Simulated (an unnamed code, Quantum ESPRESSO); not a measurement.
# 2H-HfBr2, 1 layer: response to a perpendicular field, part 2 of 6

Wanted: polarisability and gap of 2H-HfBr2, 1 layer against a perpendicular field.

Quantum ESPRESSO 7.5; plane-wave DFT, vdW-DF-cx, GBRV ultrasoft pseudopotentials made under PBE; geometry and cross-check by the unnamed code with PAW datasets.

So far: The structure; Geometry from the unnamed code.

### 3. SCF with pw.x: no field

The zero-field run is the reference. tefield and dipfield are on already, so that all runs share k-points and boundary.

Level of this step: plane-wave DFT, vdW-DF-cx, GBRV ultrasoft pseudopotentials made under PBE (Quantum ESPRESSO 7.5). input_dft overrides the functional of the files.

Input file f0.in:

```
&control
  prefix = 'f0'
  outdir = './out'
  pseudo_dir = './pseudo'
  calculation = 'scf'
  tprnfor = .true.
  tefield = .true.
  dipfield = .true.
/
&system
  ibrav = 0
  nat = 3
  ntyp = 2
  ecutwfc = 40
  ecutrho = 200
  input_dft = 'vdw-df-cx'
  occupations = 'smearing'
  smearing = 'fd'
  degauss = 0.004
  edir = 3
  emaxpos = 0.97
  eopreg = 0.04
  eamp = 0.0
/
&electrons
  conv_thr = 1e-09
  mixing_beta = 0.4
  electron_maxstep = 120
  mixing_mode = 'plain'
/
ATOMIC_SPECIES
  Br  79.9040  br_pbe_v1.4.uspp.F.UPF
  Hf  178.4900  hf_pbe_v1.uspp.F.UPF
CELL_PARAMETERS angstrom
  3.50095806707514 0.00000000000000 0.00000000000000
  -1.75047903353757 3.03191862367114 0.00000000000000
  0.00000000000000 0.00000000000000 20.74153905230000
ATOMIC_POSITIONS crystal
  Br  0.333333333333 0.666666666667 0.410931865608
  Hf  -0.000000000000 -0.000000000000 0.500000032732
  Br  0.333333333333 0.666666666667 0.589068101660
K_POINTS automatic
  12 12 1 0 0 0
```

On the command line:

```console
$ OMP_NUM_THREADS=1 mpirun -n 4 pw.x -nk 4 -in f0.in > f0.out
```

What it wrote:

```text
Program PWSCF v.7.5 starts
[citation notice left out]

     Parallel version (MPI & OpenMP), running on       4 processor cores
     Number of MPI processes:                 4
     Threads/MPI process:                     1

     MPI processes distributed on     1 nodes
[...]
Current dimensions of program PWSCF are:
     Max number of different atomic species (ntypx) = 10
     Max number of k-points (npk) =  40000
     Max angular momentum in pseudopotentials (lmaxx) =  4
     Presently no symmetry can be used with electric field

     IMPORTANT: XC functional enforced from input :
     Exchange-correlation= VDW-DF-CX
                           (   1   4  27   0   1   0   0)
     Any further DFT definition will be discarded
     Please, verify this is what you really want

     K-points division:     npool     =       4
     Subspace diagonalization in iterative solution of the eigenvalue problem:
     a serial algorithm will be used

     G-vector sticks info
     --------------------
     sticks:   dense  smooth     PW     G-vecs:    dense   smooth      PW
     Sum         595     499    163                70923    50791    9733

     Using Slab Decomposition

     bravais-lattice index     =            0
     lattice parameter (alat)  =       6.6159  a.u.
     unit-cell volume          =    1485.7373 (a.u.)^3
     number of atoms/cell      =            3
     number of atomic types    =            2
     number of electrons       =        26.00
     number of Kohn-Sham states=           17
     kinetic-energy cutoff     =      40.0000  Ry
     charge density cutoff     =     200.0000  Ry
     scf convergence threshold =      1.0E-09
     mixing beta               =       0.4000
     number of iterations used =            8  plain     mixing
     Exchange-correlation= VDW-DF-CX
                           (   1   4  27   0   1   0   0)

     celldm(1)=   6.615852  celldm(2)=   0.000000  celldm(3)=   0.000000
     celldm(4)=   0.000000  celldm(5)=   0.000000  celldm(6)=   0.000000

     crystal axes: (cart. coord. in units of alat)
               a(1) = (   1.000000   0.000000   0.000000 )
               a(2) = (  -0.500000   0.866025   0.000000 )
               a(3) = (   0.000000   0.000000   5.924532 )

     reciprocal axes: (cart. coord. in units 2 pi/alat)
               b(1) = (  1.000000  0.577350 -0.000000 )
               b(2) = (  0.000000  1.154701  0.000000 )
               b(3) = (  0.000000 -0.000000  0.168790 )

     PseudoPot. # 1 for Br read from file:
     ./pseudo/br_pbe_v1.4.uspp.F.UPF
     Pseudo is Ultrasoft + core correction, Zval =  7.0
     Generated by new atomic code, or converted to UPF format
     Using radial grid of  879 points,  6 beta functions with:
                l(1) =   0
                l(2) =   0
                l(3) =   1
                l(4) =   1
                l(5) =   2
                l(6) =   2
     Q(r) pseudized with  8 coefficients,  rinner =    1.100   1.100   1.100
                                                       1.100   1.100

     PseudoPot. # 2 for Hf read from file:
     ./pseudo/hf_pbe_v1.uspp.F.UPF
     Pseudo is Ultrasoft + core correction, Zval = 12.0
     Generated by new atomic code, or converted to UPF format
     Using radial grid of  921 points,  8 beta functions with:
                l(1) =   0
                l(2) =   0
                l(3) =   0
                l(4) =   1
                l(5) =   1
                l(6) =   2
                l(7) =   2
                l(8) =   3
     Q(r) pseudized with  6 coefficients,  rinner =    1.200   1.200   1.200
                                                       1.200   1.200   1.200
                                                       1.200

     atomic species   valence    mass     pseudopotential
     Br                7.00    79.90400     Br( 1.00)
     Hf               12.00   178.49000     Hf( 1.00)

     No symmetry found

   Cartesian axes

     site n.     atom                  positions (alat units)
         1        Br     tau(   1) = (  -0.0000000   0.5773503   2.4345791  )
         2        Hf     tau(   2) = (   0.0000000   0.0000000   2.9622663  )
         3        Br     tau(   3) = (  -0.0000000   0.5773503   3.4899530  )

     number of k points=    74  Fermi-Dirac smearing, width (Ry)=  0.0040
                       cart. coord. in units 2pi/alat
        k(    1) = (   0.0000000   0.0000000   0.0000000), wk =   0.0138889
        k(    2) = (   0.0000000   0.0962250   0.0000000), wk =   0.0277778
        k(    3) = (   0.0000000   0.1924501   0.0000000), wk =   0.0277778
        k(    4) = (   0.0000000   0.2886751   0.0000000), wk =   0.0277778
        k(    5) = (   0.0000000   0.3849002   0.0000000), wk =   0.0277778
        k(    6) = (   0.0000000   0.4811252   0.0000000), wk =   0.0277778
        k(    7) = (   0.0000000  -0.5773503   0.0000000), wk =   0.0138889
        k(    8) = (   0.0833333   0.0481125   0.0000000), wk =   0.0277778
        k(    9) = (   0.0833333   0.1443376   0.0000000), wk =   0.0277778
        k(   10) = (   0.0833333   0.2405626   0.0000000), wk =   0.0277778
[...]
k(   74) = (  -0.5000000  -0.8660254   0.0000000), wk =   0.0138889

     Dense  grid:    70923 G-vectors     FFT dimensions: (  30,  30, 180)

     Smooth grid:    50791 G-vectors     FFT dimensions: (  27,  27, 160)

     Check: negative core charge=   -0.000012

     Initial potential from superposition of free atoms

     starting charge      24.0000, renormalised to      26.0000

     negative rho (up, down):  1.109E-01 0.000E+00

     %%%%%%%%%%%%%%%%%%%%%%%%%%%%%%%%%%%%%%%%%%%%%%%%%%%%%%%%%%%%%%%%%%%%%%%%
     %                                                                      %
     % You are using vdW-DF, which was implemented by the Thonhauser group. %
     % Please cite the following two papers that made this development      %
     % possible and the two reviews that describe the various versions:     %
     %                                                                      %
     %   T. Thonhauser et al., PRL 115, 136402 (2015).                      %
     %   T. Thonhauser et al., PRB 76, 125112 (2007).                       %
     %   K. Berland et al., Rep. Prog. Phys. 78, 066501 (2015).             %
     %   D.C. Langreth et al., J. Phys.: Condens. Matter 21, 084203 (2009). %
[...]
Dipole               -0.0001 Ry au,         -0.0002 Debye
        Dipole field         -0.0000 Ry au,

        Potential amp.        0.0000 Ry
        Total length         37.6280 bohr

     total energy              =    -251.27495720 Ry
     estimated scf accuracy    <       1.45896699 Ry

     iteration #  2     ecut=    40.00 Ry     beta= 0.40
[...]
negative rho (up, down):  1.073E-01 0.000E+00

[...]
Dipole                0.0018 Ry au,          0.0045 Debye
[...]
total energy              =    -251.40788826 Ry
     estimated scf accuracy    <       0.43145840 Ry

     iteration #  3     ecut=    40.00 Ry     beta= 0.40
[...]
negative rho (up, down):  1.078E-01 0.000E+00

[...]
Dipole               -0.0011 Ry au,         -0.0029 Debye
[...]
total energy              =    -251.46929534 Ry
     estimated scf accuracy    <       0.07205658 Ry

     iteration #  4     ecut=    40.00 Ry     beta= 0.40
[...]
negative rho (up, down):  1.087E-01 0.000E+00

[...]
Dipole                0.0063 Ry au,          0.0160 Debye
[...]
total energy              =    -251.48252460 Ry
     estimated scf accuracy    <       0.00292946 Ry

     iteration #  5     ecut=    40.00 Ry     beta= 0.40
[...]
negative rho (up, down):  1.089E-01 0.000E+00

[...]
Dipole               -0.0081 Ry au,         -0.0206 Debye
[...]
total energy              =    -251.48308252 Ry
     estimated scf accuracy    <       0.00081977 Ry

     iteration #  6     ecut=    40.00 Ry     beta= 0.40
[...]
negative rho (up, down):  1.090E-01 0.000E+00

[...]
Dipole                0.0039 Ry au,          0.0099 Debye
[...]
total energy              =    -251.48312974 Ry
     estimated scf accuracy    <       0.00015479 Ry

     iteration #  7     ecut=    40.00 Ry     beta= 0.40
[...]
negative rho (up, down):  1.090E-01 0.000E+00

[...]
Dipole                0.0001 Ry au,          0.0003 Debye
[...]
total energy              =    -251.48316011 Ry
     estimated scf accuracy    <       0.00002783 Ry

     iteration #  8     ecut=    40.00 Ry     beta= 0.40
[...]
negative rho (up, down):  1.090E-01 0.000E+00

[...]
Dipole               -0.0004 Ry au,         -0.0010 Debye
[...]
total energy              =    -251.48315873 Ry
     estimated scf accuracy    <       0.00000750 Ry

     iteration #  9     ecut=    40.00 Ry     beta= 0.40
[...]
negative rho (up, down):  1.090E-01 0.000E+00

[...]
Dipole                0.0001 Ry au,          0.0003 Debye
[...]
total energy              =    -251.48316020 Ry
     estimated scf accuracy    <       0.00000028 Ry

     iteration # 10     ecut=    40.00 Ry     beta= 0.40
[...]
negative rho (up, down):  1.090E-01 0.000E+00

[...]
Dipole                0.0000 Ry au,          0.0001 Debye
[...]
total energy              =    -251.48316016 Ry
     estimated scf accuracy    <       0.00000002 Ry

     iteration # 11     ecut=    40.00 Ry     beta= 0.40
[...]
negative rho (up, down):  1.090E-01 0.000E+00

[...]
Dipole                0.0000 Ry au,          0.0000 Debye
[...]
total energy              =    -251.48316020 Ry
     estimated scf accuracy    <          9.0E-09 Ry

     iteration # 12     ecut=    40.00 Ry     beta= 0.40
[...]
negative rho (up, down):  1.090E-01 0.000E+00

[...]
Dipole                0.0000 Ry au,          0.0001 Debye
[...]
End of self-consistent calculation

          k = 0.0000 0.0000 0.0000 (  6391 PWs)   bands (ev):

   -62.2475 -31.1477 -30.8016 -30.8016 -16.9761 -16.4991  -6.6237  -4.2625
    -3.0233  -3.0233  -2.7557  -2.7557  -0.0252   1.7127   2.1034   2.1034
     2.1162

          k = 0.0000 0.0962 0.0000 (  6397 PWs)   bands (ev):

   -62.2468 -31.1439 -30.8189 -30.8055 -16.9218 -16.4715  -6.5287  -4.2835
    -3.3896  -3.0335  -3.0034  -2.8565   0.0095   1.7791   1.9897   2.1742
     2.2002

          k = 0.0000 0.1925 0.0000 (  6367 PWs)   bands (ev):

   -62.2449 -31.1337 -30.8654 -30.8161 -16.7695 -16.3942  -6.2685  -4.3802
    -4.2052  -3.5726  -3.1095  -3.0686   0.0273   1.6820   2.2294   2.4107
     2.4125

          k = 0.0000 0.2887 0.0000 (  6370 PWs)   bands (ev):

   -62.2423 -31.1198 -30.9283 -30.8305 -16.5517 -16.2836  -5.9364  -5.0649
    -4.7530  -3.9902  -3.4138  -3.1308  -0.1234   1.8677   2.6526   2.7792
     2.8471

          k = 0.0000 0.3849 0.0000 (  6322 PWs)   bands (ev):

   -62.2397 -31.1057 -30.9903 -30.8447 -16.3202 -16.1663  -6.0198  -5.3766
    -5.3440  -4.0932  -3.6832  -3.2057  -0.3239   2.4155   2.8601   3.4558
     3.7275

          k = 0.0000 0.4811 0.0000 (  6346 PWs)   bands (ev):

   -62.2378 -31.0955 -31.0353 -30.8552 -16.1403 -16.0757  -6.4762  -5.7883
    -5.1699  -4.1121  -3.8632  -3.2665  -0.4148   2.9505   2.9853   3.8343
     4.0785

[...]
the Fermi energy is     1.1677 ev

!    total energy              =    -251.48316032 Ry
     estimated scf accuracy    <          2.3E-10 Ry
     smearing contrib. (-TS)   =      -0.00000277 Ry
     internal energy E=F+TS    =    -251.48315755 Ry

     The total energy is F=E-TS. E is the sum of the following terms:
     one-electron contribution =    -861.64790255 Ry
     hartree contribution      =     432.36064814 Ry
     xc contribution           =    -126.66289438 Ry
     ewald contribution        =     304.46699123 Ry
     electric field correction =       0.00000000 Ry

     convergence has been achieved in  12 iterations

     negative rho (up, down):  1.090E-01 0.000E+00

     Forces acting on atoms (cartesian axes, Ry/au):

     atom    1 type  1   force =     0.00000000    0.00000001    0.01086530
     atom    2 type  2   force =    -0.00000004    0.00000001   -0.00000283
     atom    3 type  1   force =     0.00000004   -0.00000002   -0.01086247

     Total force =     0.015364     Total SCF correction =     0.000017

[...]
=------------------------------------------------------------------------------=
   JOB DONE.
=------------------------------------------------------------------------------=
[...]
[key lines of the parts left out:]
Dipole field          0.0000 Ry au,
```

This step gave:

| Property | Result |
| --- | --- |
| free energy | -3421.6027 eV |
| Fermi energy | 1.168 eV |
| dipole along the normal | 2.08e-5 e·Å |
| valence top, on the run's zero | 0.8059 eV |
| conduction bottom, on the run's zero | 1.656 eV |
| gap by band count | 0.8500 eV |

The run needed 12 iterations to bring the estimated error under 1e-09 Ry; the largest force on any atom, held or free, is 0.28 eV/Å.

### 4. Electrostatic potential

plot_num = 11 writes the bare and Hartree potential. It leaves out exchange and correlation, which fade slowly, so it flattens close to the surface.

Input file f0.pot.in:

```
&inputpp
  prefix = 'f0'
  outdir = './out'
  filplot = 'f0.pot.dat'
  plot_num = 11
/
```

On the command line:

```console
$ OMP_NUM_THREADS=1 mpirun -n 4 pp.x -in f0.pot.in > f0.pot.out
```

Numbers from this step:

```
slope of the potential above                                          : 5.69e-4 eV/Å
upper vacuum line continued to the top atoms, over the valence top    : 3.620 eV
slope of the potential below                                          : -4.82e-4 eV/Å
lower vacuum line continued to the bottom atoms, over the valence top : 3.620 eV
vacuum level at the upper face over the valence top of the mesh       : 3.623 eV
vacuum level at the lower face over the valence top of the mesh       : 3.623 eV
```

The vacuum is flat to 0.6 meV/Å, so its level is well defined. Inside the slab the curve depends on the local part of the pseudopotentials; only the vacuum level has a meaning of its own.

(Continued in part 3 of 6.)

[Logs are printed without paths, hosts, clocks, repeated set-up lines and the standing remarks that a program may print on its own settings, such as how far it seeks lower states.]

[Hosts, paths, dates, database ids (printed as entryN), source tags and the programs' standing remarks are cut or masked in the printed files.]

[Maps of the electrostatic potential energy from the unnamed code leave out the sawtooth potential of an applied field or a dipole correction, so their vacuum need not be flat; planar profiles and work functions include it.]
